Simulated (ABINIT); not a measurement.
A run of ABINIT 10.8.3 (patched build) is set up as follows.

run.abi

```
pp_dirpath "./"
pseudos "Ga.LDA_PW-JTH.xml, F.LDA_PW-JTH.xml"

acell 3.16723013 3.16723013 3.16026351 Angstrom
rprim
     1.0000000000     0.0000000000     0.0000000000
     0.0000000000     1.0000000000     0.0000000000
     0.0000000000     0.0000000000     1.0000000000
ntypat 2
znucl 31 9
natom 2
typat 1 2
xred
     0.0000000000     0.0000000000     0.0000000000
     0.5000000000     0.5000000000     0.5000000000
chkprim 0
chksymtnons 0
tolsym 1.0e-6

ecut 23.0
pawecutdg 45.0

kptopt 1
ngkpt 9 9 7
nshiftk 1
shiftk 0.0 0.0 0.0

ixc 7

nband 14
occopt 3
tsmear 0.00183747

nstep 100
tolvrs 1.0e-9

iomode 3
prtwf 0
prtden 0
prteig 0
prtebands 0
enunit 2
```

Potentials or basis: JTH PAW LDA v2.0.

Run with:

```console
$ abinit run.abi > log 2>&1
```

Q: Predict the band gap on the k mesh.

A: 1.34 eV, indirect (least direct gap 1.78 eV).

Q: What does it give for the pressure?

A: -6.6 GPa.

Caveat: an odd mesh through Γ misses points on the zone boundary, where band edges often lie.

Time and hardware: the LDA single point behind this (2 atoms in its input) took 19 s (wall time) on one thread of Arm Neoverse V2. The host was shared with other jobs.
